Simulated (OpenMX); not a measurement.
# Co in OpenMX: further runs

One sheet, Co, is run at these levels: PBE; tasks: single point.

Everything below comes from runs of OpenMX 3.8.5. Logs are shortened: lines on timing, memory, paths and dates and some standing lists are left out, and cuts for length are marked.

### Step 1. The structure

The cell holds a sheet with vacuum, 1 atom: a = 2.347 Å, b = 2.347 Å, c = 23.800 Å, α = 90.00°, β = 90.00°, γ = 120.00°.

The cell was built by a generator and needn't be a form met in nature.

### Step 2. Single point, PBE

Co.dat

```
System.CurrrentDirectory             ./
System.Name                          Co
DATA.PATH                            ./DFT_DATA13
level.of.stdout                      1
level.of.fileout                     1
Species.Number                       1
<Definition.of.Atomic.Species
  Co  Co6.0H-s3p2d2          Co_PBE13H
Definition.of.Atomic.Species>

Atoms.Number                         1
Atoms.SpeciesAndCoordinates.Unit     FRAC
<Atoms.SpeciesAndCoordinates
    1  Co    0.0000000000    0.0000000000    0.2941200000   8.500  8.500
Atoms.SpeciesAndCoordinates>

Atoms.UnitVectors.Unit               Ang
<Atoms.UnitVectors
     2.3471500000    0.0000000000    0.0000000000
    -1.1735800000    2.0326900000    0.0000000000
     0.0000000000    0.0000000000   23.8000000000
Atoms.UnitVectors>

scf.XcType                           GGA-PBE
scf.SpinPolarization                 off
scf.ElectronicTemperature            580.226
scf.energycutoff                     500.0
scf.maxIter                          100
scf.EigenvalueSolver                 band
scf.Kgrid                            9 9 1
scf.Mixing.Type                      rmm-diisk
scf.Init.Mixing.Weight               0.05
scf.Min.Mixing.Weight                0.001
scf.Max.Mixing.Weight                0.3
scf.Mixing.History                   25
scf.Mixing.StartPulay                8
scf.criterion                        1.0e-8
MD.Type                              nomd
```

Potentials or basis: OpenMX 2013 PBE set, Co6.0H-s3p2d2, grid cutoff 500 Ry.

Run with:

```console
$ openmx Co.dat -nt 1 > Co.std
```

Co.out:

```text
Required cutoff energy (Ryd) for 3D-grids = 500.0000
      Used cutoff energy (Ryd) for 3D-grids = 487.6270, 487.6265, 499.6296
  Num. of grids of a-, b-, and c-axes = 27, 27, 320

  Num.Grid1.    27
  Num.Grid2.    27
  Num.Grid3.   320

  Cell_Volume =    766.276417349249 (Bohr^3)
  GridVol     =      0.003284792598 (Bohr^3)
  Cell vectors (bohr) of the grid cell (gtv)
    gtv_a =  0.164276679781,  0.000000000000,  0.000000000000
    gtv_b = -0.082138689840,  0.142267671101,  0.000000000000
    gtv_c =  0.000000000000,  0.000000000000,  0.140548370401
    |gtv_a| =  0.164276679781
    |gtv_b| =  0.164276762231
    |gtv_c| =  0.140548370401

***********************************************************

***********************************************************
                  SCF history at MD= 1
***********************************************************

   SCF=   1  NormRD=  1.000000000000  Uele= -21.966688655049
   SCF=   2  NormRD=  2.801846408286  Uele= -22.365547393045
   SCF=   3  NormRD=  2.743950757637  Uele= -22.384926169166
   SCF=   4  NormRD=  1.538783131871  Uele= -22.850408590280
   SCF=   5  NormRD=  0.637350313221  Uele= -23.212206952331
   SCF=   6  NormRD=  0.349635262189  Uele= -23.361710102478
   SCF=   7  NormRD=  0.245561304256  Uele= -23.402398838831
   SCF=   8  NormRD=  0.172624222842  Uele= -23.410813722113
   SCF=   9  NormRD=  0.031468489543  Uele= -23.453775977872
   SCF=  10  NormRD=  0.031431330058  Uele= -23.442593351224
   SCF=  11  NormRD=  0.005613641231  Uele= -23.456390227084
   SCF=  12  NormRD=  0.000390975453  Uele= -23.459866266510
   SCF=  13  NormRD=  0.000220783760  Uele= -23.460477559668
   SCF=  14  NormRD=  0.000047284961  Uele= -23.460478250946
   SCF=  15  NormRD=  0.000013276064  Uele= -23.460468960889
   SCF=  16  NormRD=  0.000002508057  Uele= -23.460468493013
   SCF=  17  NormRD=  0.000000103316  Uele= -23.460469070592
   SCF=  18  NormRD=  0.000000011257  Uele= -23.460469030637
   SCF=  19  NormRD=  0.000000005324  Uele= -23.460469026721

***********************************************************
        Total energy (Hartree) at MD = 1
***********************************************************

  Uele.        -23.460469026721

  Ukin.         78.217717288913
  UH0.        -681.081674969066
  UH1.           0.011353260138
  Una.         -56.612708988831
  Unl.         -23.579941126236
  Uxc0.         -8.619854059788
  Uxc1.         -8.619854059788
  Ucore.       553.820408174024
  Uhub.          0.000000000000
  Ucs.           0.000000000000
  Uzs.           0.000000000000
  Uzo.           0.000000000000
  Uef.           0.000000000000
  UvdW           0.000000000000
  Utot.       -146.464554480635

  Note:
[... 19 lines left out ...]
  (see also PRB 72, 045121(2005) for the energy contributions)

  Chemical potential (Hartree)      -0.189524771684

***********************************************************
           Eigenvalues (Hartree) of SCF KS-eq.
***********************************************************

   Chemical Potential (Hatree) =  -0.18952477168424
   Number of States            =  16.99999999999996
   Eigenvalues
              Up-spin           Down-spin

   kloop=0
   k1=  -0.44444 k2=  -0.44445 k3=   0.00000

    1   -3.66239426119494  -3.66239426119494
    2   -2.33012684214975  -2.33012684214975
    3   -2.31949972347746  -2.31949972347746
    4   -2.30342805084681  -2.30342805084681
    5   -0.32108089378047  -0.32108089378047
    6   -0.26976890145509  -0.26976890145509
    7   -0.19919873068575  -0.19919873068575
    8   -0.19047012270917  -0.19047012270917
    9   -0.18654050867052  -0.18654050867052
   10   -0.03719215704697  -0.03719215704697
   11    0.13657849119236   0.13657849119236
   12    0.21781229090770   0.21781229090770
   13    0.36475952033372   0.36475952033372
   14    0.54266701211609   0.54266701211609
   15    0.87637598847234   0.87637598847234
   [... 4 higher levels ...]

   kloop=1
   k1=  -0.44444 k2=  -0.33333 k3=   0.00000

    1   -3.66193931843554  -3.66193931843554
    2   -2.32880243564712  -2.32880243564712
    3   -2.32272528968587  -2.32272528968587
    4   -2.30363537848187  -2.30363537848187
    5   -0.29154312300368  -0.29154312300368
    6   -0.25789848584349  -0.25789848584349
    7   -0.23424919638542  -0.23424919638542
    8   -0.21665565995091  -0.21665565995091
    9   -0.18929870527791  -0.18929870527791
   10    0.00548008542191   0.00548008542191
   11    0.19318057694941   0.19318057694941
   12    0.23063442279047   0.23063442279047
   13    0.34399045447047   0.34399045447047
   14    0.47465650309606   0.47465650309606
   15    0.89787387595455   0.89787387595455
   [... 4 higher levels ...]

   [... 38 further k-points ...]

   kloop=40
   k1=   0.00000 k2=  -0.00000 k3=   0.00000

    1   -3.66573137626648  -3.66573137626648
    2   -2.31447134236052  -2.31447134236052
    3   -2.31438978218306  -2.31438978218306
    4   -2.30569026378964  -2.30569026378964
    5   -0.40721822423093  -0.40721822423093
    6   -0.24322106386520  -0.24322106386520
    7   -0.24277587718220  -0.24277587718220
    8   -0.24196428928942  -0.24196428928942
    9   -0.17481026156481  -0.17481026156481
   10   -0.17466947747571  -0.17466947747571
   11   -0.13757472966690  -0.13757472966690
   12    0.22726583936804   0.22726583936804
   13    1.45693924524226   1.45693924524226
   14    1.45707356702609   1.45707356702609
   15    2.65435655811317   2.65435655811317
   [... 4 higher levels ...]

***********************************************************
                   Mulliken populations
***********************************************************

  Total spin moment (muB)   0.000000000

                    Up spin      Down spin     Sum           Diff
      1   Co      8.500000000  8.500000000  17.000000000   0.000000000

 Sum of MulP: up   =     8.50000 down          =     8.50000
              total=    17.00000 ideal(neutral)=    17.00000

  Decomposed Mulliken populations

    1   Co          Up spin      Down spin     Sum           Diff
            multiple
  s           0    0.998590408  0.998590408   1.997180817   0.000000000
   sum over m      0.998590408  0.998590408   1.997180817   0.000000000
  s           1    0.404467973  0.404467973   0.808935946   0.000000000
   sum over m      0.404467973  0.404467973   0.808935946   0.000000000
  s           2    0.002716021  0.002716021   0.005432043   0.000000000
   sum over m      0.002716021  0.002716021   0.005432043   0.000000000
   sum over m+mul  1.405774403  1.405774403   2.811548806   0.000000000
  px          0    0.997094586  0.997094586   1.994189172   0.000000000
  py          0    0.997118262  0.997118262   1.994236524   0.000000000
  pz          0    0.999563691  0.999563691   1.999127381   0.000000000
   sum over m      2.993776539  2.993776539   5.987553078   0.000000000
  px          1    0.104292673  0.104292673   0.208585346   0.000000000
  py          1    0.104365950  0.104365950   0.208731901   0.000000000
  pz          1    0.056530183  0.056530183   0.113060366   0.000000000
   sum over m      0.265188806  0.265188806   0.530377613   0.000000000
   sum over m+mul  3.258965345  3.258965345   6.517930690   0.000000000
  d3z^2-r^2   0    0.834680558  0.834680558   1.669361117   0.000000000
  dx^2-y^2    0    0.747962297  0.747962297   1.495924594   0.000000000
  dxy         0    0.750112766  0.750112766   1.500225533   0.000000000
  dxz         0    0.757100967  0.757100967   1.514201934   0.000000000
  dyz         0    0.756217478  0.756217478   1.512434956   0.000000000
   sum over m      3.846074067  3.846074067   7.692148133   0.000000000
  d3z^2-r^2   1   -0.002148020 -0.002148020  -0.004296040   0.000000000
  dx^2-y^2    1   -0.004650567 -0.004650567  -0.009301134   0.000000000
  dxy         1   -0.004624454 -0.004624454  -0.009248908   0.000000000
  dxz         1    0.000307997  0.000307997   0.000615994   0.000000000
  dyz         1    0.000301230  0.000301230   0.000602459   0.000000000
   sum over m     -0.010813814 -0.010813814  -0.021627629   0.000000000
   sum over m+mul  3.835260252  3.835260252   7.670520504   0.000000000

***********************************************************
       xyz-coordinates (Ang) and forces (Hartree/Bohr)
***********************************************************

<coordinates.forces
  1
    1    Co     0.00000   0.00000   7.00006  -0.000000000001  0.000000000000 -0.000002763087
coordinates.forces>

***********************************************************
       Fractional coordinates of the final structure
***********************************************************

     1     Co     0.00000000000000   0.00000000000000   0.29412000000000
```

Co.std:

```text
*******************************************************
 Welcome to OpenMX   Ver. 3.8.5
 Copyright (C), 2002-2014, T. Ozaki
 OpenMX comes with ABSOLUTELY NO WARRANTY.
 This is free software, and you are welcome to
 redistribute it under the constitution of the GNU-GPL.
*******************************************************
[... 190 lines left out ...]
  Uzs   =       0.000000000000
  Uzo   =       0.000000000000
  Uef   =       0.000000000000
  UvdW  =       0.000000000000
  Utot  =    -146.464554480635

*******************************************************
             MD or geometry opt. at MD = 1
*******************************************************

outputting data on grids to files...

The calculation was normally finished.
```

It took 12 s on 1 thread of Arm Neoverse V2, shared host; peak memory 0.57 GiB.

Results:

- Free energy: -3985.5591 eV
- Band gap on the k mesh: none (metal or under the smearing width)

Caveat: no basis functions reach into the vacuum, so the work function isn't listed; the basis of atomic orbitals isn't converged, which shifts pressures, moduli and gaps; the run has no spin polarisation.

### Step 3. Single point, PBE, collinear spin, ferromagnetic start

Changes to Co.dat since step 2:

```diff
@@ -13,3 +13,3 @@
 <Atoms.SpeciesAndCoordinates
-    1  Co    0.0000000000    0.0000000000    0.2941200000   8.500  8.500
+    1  Co    0.0000000000    0.0000000000    0.2941200000   9.500  7.500
 Atoms.SpeciesAndCoordinates>
@@ -24,6 +24,6 @@
 scf.XcType                           GGA-PBE
-scf.SpinPolarization                 off
+scf.SpinPolarization                 on
 scf.ElectronicTemperature            580.226
 scf.energycutoff                     500.0
-scf.maxIter                          100
+scf.maxIter                          160
 scf.EigenvalueSolver                 band
@@ -31,7 +31,7 @@
 scf.Mixing.Type                      rmm-diisk
-scf.Init.Mixing.Weight               0.05
+scf.Init.Mixing.Weight               0.01
 scf.Min.Mixing.Weight                0.001
-scf.Max.Mixing.Weight                0.3
-scf.Mixing.History                   25
-scf.Mixing.StartPulay                8
+scf.Max.Mixing.Weight                0.2
+scf.Mixing.History                   40
+scf.Mixing.StartPulay                15
 scf.criterion                        1.0e-8
```

Potentials or basis: OpenMX 2013 PBE set, Co6.0H-s3p2d2, grid cutoff 500 Ry.

Run with:

```console
$ openmx Co.dat -nt 1 > Co.std
```

Co.out:

```text
Required cutoff energy (Ryd) for 3D-grids = 500.0000
      Used cutoff energy (Ryd) for 3D-grids = 487.6270, 487.6265, 499.6296
  Num. of grids of a-, b-, and c-axes = 27, 27, 320

  Num.Grid1.    27
  Num.Grid2.    27
  Num.Grid3.   320

  Cell_Volume =    766.276417349249 (Bohr^3)
  GridVol     =      0.003284792598 (Bohr^3)
  Cell vectors (bohr) of the grid cell (gtv)
    gtv_a =  0.164276679781,  0.000000000000,  0.000000000000
    gtv_b = -0.082138689840,  0.142267671101,  0.000000000000
    gtv_c =  0.000000000000,  0.000000000000,  0.140548370401
    |gtv_a| =  0.164276679781
    |gtv_b| =  0.164276762231
    |gtv_c| =  0.140548370401

***********************************************************

[... 179 lines left out ...]
   sum over m      2.990735703  2.997440065   5.988175768  -0.006704362
  px          1    0.103140371  0.119363892   0.222504262  -0.016223521
  py          1    0.103165141  0.119261489   0.222426630  -0.016096348
  pz          1    0.041040809  0.082549426   0.123590235  -0.041508617
   sum over m      0.247346321  0.321174807   0.568521127  -0.073828486
   sum over m+mul  3.238082023  3.318614872   6.556696895  -0.080532848
  d3z^2-r^2   0    0.988960486  0.473686109   1.462646595   0.515274377
  dx^2-y^2    0    0.926078367  0.634707244   1.560785611   0.291371124
  dxy         0    0.926322546  0.639062272   1.565384818   0.287260274
  dxz         0    0.976726443  0.540495747   1.517222190   0.436230695
  dyz         0    0.976727759  0.539707375   1.516435133   0.437020384
   sum over m      4.794815601  2.827658747   7.622474348   1.967156855
  d3z^2-r^2   1   -0.001190927 -0.002396072  -0.003586998   0.001205145
  dx^2-y^2    1   -0.001531278 -0.004282184  -0.005813462   0.002750906
  dxy         1   -0.001534474 -0.004237474  -0.005771947   0.002703000
  dxz         1    0.003123777  0.000951401   0.004075179   0.002172376
  dyz         1    0.003123519  0.000967881   0.004091400   0.002155637
   sum over m      0.001990618 -0.008996447  -0.007005830   0.010987065
   sum over m+mul  4.796806219  2.818662299   7.615468519   1.978143920

***********************************************************
       xyz-coordinates (Ang) and forces (Hartree/Bohr)
***********************************************************

<coordinates.forces
  1
    1    Co     0.00000   0.00000   7.00006  -0.000000000001 -0.000000000000  0.000215929883
coordinates.forces>

***********************************************************
       Fractional coordinates of the final structure
***********************************************************

     1     Co     0.00000000000000   0.00000000000000   0.29412000000000
```

Co.std:

```text
*******************************************************
 Welcome to OpenMX   Ver. 3.8.5
 Copyright (C), 2002-2014, T. Ozaki
 OpenMX comes with ABSOLUTELY NO WARRANTY.
 This is free software, and you are welcome to
 redistribute it under the constitution of the GNU-GPL.
*******************************************************
[... 190 lines left out ...]
  Uzs   =       0.000000000000
  Uzo   =       0.000000000000
  Uef   =       0.000000000000
  UvdW  =       0.000000000000
  Utot  =    -146.483735266363

*******************************************************
             MD or geometry opt. at MD = 1
*******************************************************

outputting data on grids to files...

The calculation was normally finished.
```

Wall time 26 s (1 thread of Arm Neoverse V2, shared host); peak memory 0.97 GiB.

Results:

- Free energy: -3986.0328 eV
- Band gap on the k mesh: none (metal or under the smearing width)
- Net moment: 1.91 μB per cell
- Site moments: Co +1.91 μB

Caveat: no basis functions reach into the vacuum, so the work function isn't listed; the basis of atomic orbitals isn't converged, which shifts pressures, moduli and gaps.

### Step 4. Single point, PBE, non-collinear spin, ferromagnetic start

Changes to Co.dat since step 3:

```diff
@@ -13,3 +13,3 @@
 <Atoms.SpeciesAndCoordinates
-    1  Co    0.0000000000    0.0000000000    0.2941200000   9.500  7.500
+    1  Co    0.0000000000    0.0000000000    0.2941200000   9.500  7.500     0.00    0.00    0.00    0.00  0  off
 Atoms.SpeciesAndCoordinates>
@@ -24,3 +24,3 @@
 scf.XcType                           GGA-PBE
-scf.SpinPolarization                 on
+scf.SpinPolarization                 nc
 scf.ElectronicTemperature            580.226
@@ -36,3 +36,3 @@
 scf.Mixing.StartPulay                15
-scf.criterion                        1.0e-8
+scf.criterion                        1.0e-7
 MD.Type                              nomd
```

Run with:

```console
$ openmx Co.dat -nt 1 > Co.std
```

It took 58 s on 1 thread of Arm Neoverse V2, shared host; peak memory 1.3 GiB.

Results (log left out):

| Quantity | Value |
| --- | --- |
| Free energy | -3986.0307 eV |
| Band gap on the k mesh | none (metal or under the smearing width) |
| Net moment | 1.91 μB per cell |

Levels at points of the mesh, in eV from the Fermi level:
| k point | band 15 | band 16 | band 17 | band 18 | band 19 | band 20 |
| --- | --- | --- | --- | --- | --- | --- |
| (0.00, 0.00, 0.00) | -1.25 | -1.25 | -0.76 | -0.71 | 0.67 | 0.90 |

Moments on the atoms (μB; x, y, z):
```
Co  0.00 0.00 1.91
```

Caveat: no basis functions reach into the vacuum, so the work function isn't listed; the basis of atomic orbitals isn't converged, which shifts pressures, moduli and gaps.

### Step 5. Overview

| spin | SCF threshold | max SCF cycles | gap on the mesh (eV) | moment (μB) |
| --- | --- | --- | --- | --- |
| off | 1e-08 Ha | 100 | none | - |
| collinear, ferromagnetic start | 1e-08 Ha | 160 | none | 1.91 |
| non-collinear, ferromagnetic start | 1e-07 Ha | 160 | none | 1.91 |

Alike in all rows: task single point; level PBE; potentials or basis OpenMX 2013 PBE set, Co6.0H-s3p2d2, grid cutoff 500 Ry; cell as given; k mesh 9 × 9 × 1; smearing fermi-dirac 0.05 eV.

Caveats: no basis functions reach into the vacuum, so the work function isn't listed; the basis of atomic orbitals isn't converged, which shifts pressures, moduli and gaps.

Total energies depend on the potentials used, so only differences within one code and one set of settings carry meaning.
